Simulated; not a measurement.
Computed with DFT PBE, scalar-relativistic, plane waves, PAW, and for the lanthanide a 4f-in-core norm-conserving potential. Settings: cutoff 690 eV, Γ-centred meshes spaced at most about 0.3 Å⁻¹, and about 0.25 Å⁻¹ or finer for metals (2π included), Gaussian smearing. No spin polarisation.

These are static total energies at zero pressure.

Compare these two cells of Ba₃HoAg, each relaxed at this level.

A.

```
CELL_PARAMETERS angstrom
7.91820 0.00000 0.00000
-3.95910 6.85736 0.00000
0.00000 0.00000 5.36243
ATOMIC_POSITIONS crystal
Ba 0.50000 0.50000 0.00000
Ba 0.50000 0.00000 0.00000
Ba 0.00000 0.50000 0.00000
Ho 0.00000 0.00000 0.00000
Ag 0.00000 0.00000 0.50000
```

B.

```
CELL_PARAMETERS angstrom
6.37949 0.00000 0.00000
0.00000 6.37949 0.00000
0.00000 0.00000 6.37949
ATOMIC_POSITIONS crystal
Ba 0.50000 0.50000 0.00000
Ba 0.50000 0.00000 0.50000
Ba 0.00000 0.50000 0.50000
Ho 0.00000 0.00000 0.00000
Ag 0.50000 0.50000 0.50000
```

Problem. Which is lower in energy, and by how much?

Solution. B is lower, by 0.33 eV/atom. A has space group P6/mmm (No. 191), 58.2 Å³/atom and no gap on its mesh; B has the antiperovskite type, space group Pm-3m (No. 221), 51.9 Å³/atom and no gap. Counting all near atoms (those within 1.25 times the shortest distance at each site; a plus sign parts nearer from farther groups), A has Ba 6+4, Ho 2, Ag 2 and B has Ba 2, Ho 12+8, Ag 6. The denser one is the lower, and pressure would at first widen the difference. Even the lower one lies +0.24 eV/atom against the reference forms of the elements (uncorrected), so neither is stable at this level. In A, around Ba lie 2 Ho at 3.96 Å and 4 Ba at 3.96 Å; Ho has 2 Ag at 2.68 Å and 6 Ba at 3.96 Å; Ag is surrounded by 2 Ho at 2.68 Å. In B, around Ba lie 2 Ag at 3.19 Å, 4 Ho at 4.51 Å and 8 Ba at 4.51 Å; Ho is surrounded by 12 Ba at 4.51 Å; around Ag lie 6 Ba at 3.19 Å. Both come from invented guesses.

Cells relaxed within their symmetry can be saddle points.

The lanthanide is trivalent by construction, without f bands, f moments or other valences.
